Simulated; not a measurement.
# A Zn vacancy next to H started in the widest void in wurtzite ZnO, 96 atoms, charge −1

All numbers come from an electronic-structure code (PAW, plane waves, no spin–orbit coupling) at the single k point (¼, ¼, ¼) without its symmetry partners. The atoms were relaxed with PBEsol in a fixed cell; other functionals are single points on those atoms unless said otherwise. The valence top and gap of the host come from its small cell on a dense mesh, with the band extrema sought between the mesh points, lined up by the mean potential, PBEsol gap 0.70 eV, HSE06 gap 2.53 eV. The charge correction uses an assumed dielectric constant of 8.3.

Cell: a = 9.690 Å, b = 11.189 Å, c = 10.429 Å, α = 90.00°, β = 90.00°, γ = 90.00°.

Nearest atoms after relaxation, from the placed atom (for vacancies from the middle of the vacant sites): O at 1.00 Å, O at 2.49 Å, O at 2.49 Å, O at 2.49 Å, Zn at 2.55 Å, Zn at 2.55 Å, Zn at 2.55 Å, Zn at 3.08 Å.

Chemical potentials μ are those of reference phases of the elements at zero temperature by the same functional (the usual solids, diamond for C, grey Sn, and the molecules H2, N2, O2, F2, Cl2, Br2 and S8).

```tsv
functional	E(defect) − E(host) − Σ nμ + q·E_VBM (eV)	monopole (eV)	alignment (eV)	formation energy at E_F = VBM (eV)	moment (μB)	wall time, shared host
PBEsol	2.70	0.24	0.13	3.07	0 (no spin)	19 s on NVIDIA GB300 (relaxation)
```

Problem. Estimate the formation energy and moment that HSE06 gives on these atoms.

Solution. 4.51 eV at E_F = VBM (4.13 eV before the monopole term 0.24 eV and the alignment 0.14 eV), moment 0 (no spin).

HSE06 one-electron levels near the gap (the ten most localised at most), from the host's valence top, not corrected for the charge's images:

```csv
level (eV),spin,filling,atoms sharing it,element of the atom with most weight
-0.25,both,2.00,31.4,spread
-0.13,both,2.00,33.2,spread
-0.05,both,2.00,9.9,O
0.12,both,2.00,8.6,O
```

All elements are taken at their own reference at once; growth conditions shift these energies, within the limits that competing phases set.

One k point and a cell of this size can leave errors of several tenths of an eV in such numbers.
